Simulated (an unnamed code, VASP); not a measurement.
## One calculation of PbS2, two programs

File POSCAR:

```
PbS2
1.0
    0.0000000000      3.3652050266      3.3652050266
    3.3652050266      0.0000000000      3.3652050266
    3.3652050266      3.3652050266      0.0000000000
Pb S
1 2
Direct
    0.0000000000      0.0000000000      0.0000000000
    0.2500000000      0.2500000000      0.2500000000
    0.7500000000      0.7500000000      0.7500000000
```

File INCAR.step1:

```
SYSTEM = PbS2
ALGO     = Normal         ! electronic algorithm
EDIFF    = 1E-5           ! SCF threshold, eV
ENCUT    = 520            ! plane-wave cutoff, eV
GGA      = PE             ! functional
ISIF     = 2              ! what is computed and relaxed
ISMEAR   = -1             ! smearing method
LASPH    = .TRUE.         ! aspherical terms in the spheres
LCHARG   = .FALSE.        ! write CHGCAR
LREAL    = .FALSE.        ! projectors in reciprocal space
LWAVE    = .TRUE.         ! write WAVECAR
NBANDS   = 20             ! bands
NELM     = 100            ! most SCF steps
PREC     = Accurate       ! precision mode
SIGMA    = 0.02           ! smearing width, eV
```

INCAR.step2

```
SYSTEM = PbS2
AEXX     = 0.5            ! exact-exchange fraction
ALGO     = Normal         ! electronic algorithm
EDIFF    = 1E-6           ! SCF threshold, eV
ENCUT    = 520            ! plane-wave cutoff, eV
GGA      = PE             ! functional
HFSCREEN = 0.5            ! screening, 1/A
ISIF     = 2              ! what is computed and relaxed
ISMEAR   = -1             ! smearing method
ISTART   = 1            
LASPH    = .TRUE.         ! aspherical terms in the spheres
LCHARG   = .FALSE.        ! write CHGCAR
LHFCALC  = .TRUE.         ! exact exchange
LREAL    = .FALSE.        ! projectors in reciprocal space
LWAVE    = .FALSE.        ! write WAVECAR
NBANDS   = 20             ! bands
NELM     = 100            ! most SCF steps
PREC     = Accurate       ! precision mode
PRECFOCK = Normal       
SIGMA    = 0.02           ! smearing width, eV
```

File KPOINTS:

```
k-points
0
G
  4 4 4
  0 0 0
```

Input for the unnamed code:

```yaml
crystal:
  lattice:
    - [0.0, 3.3652050266, 3.3652050266]
    - [3.3652050266, 0.0, 3.3652050266]
    - [3.3652050266, 3.3652050266, 0.0]
  atoms:
    - { symbol: Pb, position: [0.0, 0.0, 0.0] }
    - { symbol: S, position: [0.25, 0.25, 0.25] }
    - { symbol: S, position: [0.75, 0.75, 0.75] }
kpoints:
  mp_grid: { grid: [4, 4, 4] }
hamiltonian:
  xc: { exchange: pbe, correlation: pbe, exx: { coeff: 0.5, omega: 0.5 } }
scf:
  occupations: { method: fermi_dirac, width: 0.02 }
  n_extra_bands: 4
output:
  forces: true
  stress: true
  eigenvalues: true
```

Alike in both runs: task single point; functional PBE-based screened hybrid; k mesh 4 × 4 × 4; occupations fermi-dirac, width 0.02 eV; no spin polarisation.

|  | VASP | unnamed code |
| --- | --- | --- |
| version | VASP 6.6.1 | unnamed code |
| potentials or method | VASP PAW PBE potentials, release 64 (Pb_d, S) | plane waves |
| plane-wave cutoff (eV) | 520 | 420 |
| valence electrons in the cell | 26 | 26 |

|  | VASP | unnamed code | unnamed code less VASP |
| --- | --- | --- | --- |
| pressure (GPa) | -2.9 | -2.9 | +0.09 |

The unnamed code warned: «filled_band_counts_differ_across_k_points».

Caveats: the k mesh is coarse (spacing up to 0.40 Å⁻¹), so the values aren't converged; the PAW data sets were made with another functional, which shifts forces and pressure a little (VASP). The runs have no spin-orbit coupling, so splittings on Pb are missing.

Time and hardware:

- unnamed code: 62 s of wall time on 4 threads (processor not recorded), started by `dft run input.yaml --threads 4 --pin off --max-ram 3686MiB --backend cpu --events-out ev --progress --plain --runs-dir out`.

Each run was timed once on a host shared with other jobs, which can slow it. A time includes anything else that the run computed. The unnamed code was a development build.
